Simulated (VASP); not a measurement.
# MnO₂: magnetic anisotropy, by functional

MnO₂, P4_2/mnm (no. 136), 6 atoms in the cell.

| Functional | Largest energy difference between the axes (meV per magnetic atom) | Spin moment (muB per cell) | Time (s) |
|---|---|---|---|
| PBE | 0.09 | 0.00 | 152 |
| PBEsol | 0.04 | 0.00 | 173 |

Limits: Only antiparallel moments were run, and another order may be the real one; the mesh and smearing weren't varied, so small differences aren't settled; the dipole interaction of the moments (shape anisotropy) isn't included.

## Input of the first row

INCAR.step1:
```
SYSTEM = MnO2
ALGO     = Normal         ! electronic algorithm
EDIFF    = 1E-8           ! SCF threshold, eV
ENCUT    = 450            ! plane-wave cutoff, eV
GGA      = PE             ! functional
GGA_COMPAT= .FALSE.      
ISMEAR   = 0              ! smearing method
ISPIN    = 2              ! spin polarisation
ISYM     = 2            
LASPH    = .TRUE.         ! aspherical terms in the spheres
LCHARG   = .TRUE.         ! write CHGCAR
LMAXMIX  = 4              ! l up to which the mixer works
LORBIT   = 11             ! projections on sites
LREAL    = .FALSE.        ! projectors in reciprocal space
LWAVE    = .FALSE.        ! write WAVECAR
MAGMOM   = 5 -5 0 0 0 0   ! initial moments
NBANDS   = 37             ! bands
NELM     = 200            ! most SCF steps
PREC     = Accurate       ! precision mode
SIGMA    = 0.05           ! smearing width, eV
```

INCAR.step2, as INCAR.step1 but for:
```
- ISPIN = 2
- LCHARG = .TRUE.
- MAGMOM = 5 -5 0 0 0 0
- NBANDS = 37
+ ICHARG = 11
+ LCHARG = .FALSE.
+ LORBMOM = .TRUE.
+ LSORBIT = .TRUE.
+ MAGMOM = 0 0 5 0 0 -5 0 0 0 0 0 0 0 0 0 0 0 0
+ NBANDS = 74
+ SAXIS = 0 0 1
```

INCAR.step3, as INCAR.step2 but for:
```
- SAXIS = 0 0 1
+ SAXIS = 1 0 0
```

KPOINTS:
```
k-points
0
Gamma
  6 6 8
```

POSCAR:
```
MnO2
1.0
    4.4004184607      0.0000000000      0.0000000000
    0.0000000000      4.4004184607      0.0000000000
    0.0000000000      0.0000000000      2.8670779400
Mn O
2 4
Direct
    0.5000000000      0.5000000000      0.5000000000
    0.0000000000      0.0000000000      0.0000000000
    0.8049161500      0.1950838500      0.5000000000
    0.6950838500      0.6950838500      0.0000000000
    0.1950838500      0.8049161500      0.5000000000
    0.3049161500      0.3049161500      0.0000000000
```

Commands (each step's output is kept before the next begins):
```
cat potpaw_PBE.64/Mn_pv/POTCAR potpaw_PBE.64/O/POTCAR > POTCAR
cp INCAR.step1 INCAR
mpirun -np 4 vasp_std > vasp.out
cp INCAR.step2 INCAR
mpirun -np 4 vasp_ncl > vasp.out
cp INCAR.step3 INCAR
mpirun -np 4 vasp_ncl > vasp.out
```

Changes of the last row against the first:
```
(all steps)
- GGA = PE
+ GGA = PS
```

VASP 6.6.1 took 152 s on 4 cores (Intel Xeon 6975P-C (Granite Rapids)), a shared host.
